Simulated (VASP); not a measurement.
VASP 6.6.1 run: CdTe

INCAR

```
GGA = RP
LREAL = .FALSE.
ISPIN = 2
IBRION = -1
NBANDS = 16
NELM = 67
ENCUT = 520
MAGMOM = 2 2
NELMDL = -12
ISIF = 2
LASPH = .TRUE.
EDIFF = 1E-7
ISMEAR = -1
SIGMA = 0.02
LCHARG = .FALSE.
NSW = 0
PREC = Accurate
LWAVE = .FALSE.
```

KPOINTS

```
KPOINTS created by Atomic Simulation Environment
0
Gamma
6 6 6
0 0 0
```

POSCAR

```
Cd Te
 1.0000000000000000
     0.1588537305000000    3.3076106420000002    3.3076106420000002
     3.3076106420000002    0.1588537305000000    3.3076106420000002
     3.3076106420000002    3.3076106420000002    0.1588537305000000
 Cd  Te
   1   1
Cartesian
  0.0337938445438481  0.0337938445438481  0.0337938445438481
  1.6597249090811528  1.6597249090811528  1.6597249090811528
```

The recommended PBE PAW datasets give the neutral cell 18 valence electrons.

Command

```
mpirun -np 1 vasp_std
```

OSZICAR

```
N       E                     dE             d eps       ncg     rms          rms(c)
DAV:   1     0.102306203824E+03    0.10231E+03   -0.82003E+03  2064   0.952E+02
DAV:   2     0.603521479685E+00   -0.10170E+03   -0.96710E+02  2512   0.236E+02
DAV:   3    -0.293711277547E+01   -0.35406E+01   -0.35359E+01  2456   0.458E+01
DAV:   4    -0.297053163206E+01   -0.33419E-01   -0.33417E-01  3224   0.388E+00
DAV:   5    -0.297060454566E+01   -0.72914E-04   -0.72914E-04  2544   0.174E-01
DAV:   6    -0.297060613698E+01   -0.15913E-05   -0.15911E-05  3152   0.184E-02
DAV:   7    -0.297060614527E+01   -0.82910E-08   -0.87039E-08  2464   0.121E-03
DAV:   8    -0.297060614570E+01   -0.43519E-09   -0.30926E-09  2096   0.222E-04
DAV:   9    -0.297060614558E+01    0.12574E-09   -0.70517E-10  1856   0.996E-05
DAV:  10    -0.297060614587E+01   -0.29445E-09   -0.23478E-10  1544   0.555E-05
...
DAV:  17    -0.403797499189E+01   -0.83679E-03   -0.14547E-03  2248   0.286E-01    0.162E-01
DAV:  18    -0.403832369728E+01   -0.34871E-03   -0.38792E-04  2480   0.127E-01    0.778E-02
DAV:  19    -0.403845236648E+01   -0.12867E-03   -0.68858E-05  2432   0.515E-02    0.295E-02
DAV:  20    -0.403851027711E+01   -0.57911E-04   -0.34905E-05  2416   0.313E-02    0.149E-02
DAV:  21    -0.403855254155E+01   -0.42264E-04   -0.64175E-05  2208   0.417E-02    0.570E-03
DAV:  22    -0.403855728894E+01   -0.47474E-05   -0.56624E-06  2656   0.145E-02    0.232E-03
DAV:  23    -0.403855825123E+01   -0.96229E-06   -0.94944E-07  2304   0.504E-03    0.145E-03
DAV:  24    -0.403855852394E+01   -0.27271E-06   -0.47724E-07  2480   0.373E-03    0.569E-04
DAV:  25    -0.403855857289E+01   -0.48948E-07   -0.52019E-08  2120   0.138E-03
   1 F= -.40385586E+01 E0= -.40385586E+01  d E =-.113482E-09  mag=     0.0000
```

It converged. Results: pressure 4.9 GPa; largest force 0.03 eV/Å; magnetic moment of the cell 0.00 μB.

On sound settings PBE gives a gap of 0.59 eV on its mesh and a pressure of 3.2 GPa for the intended cell.

The run took about 2 min on one core of a shared host (Intel Xeon Platinum 8488C) and held 0.26 GiB at most.
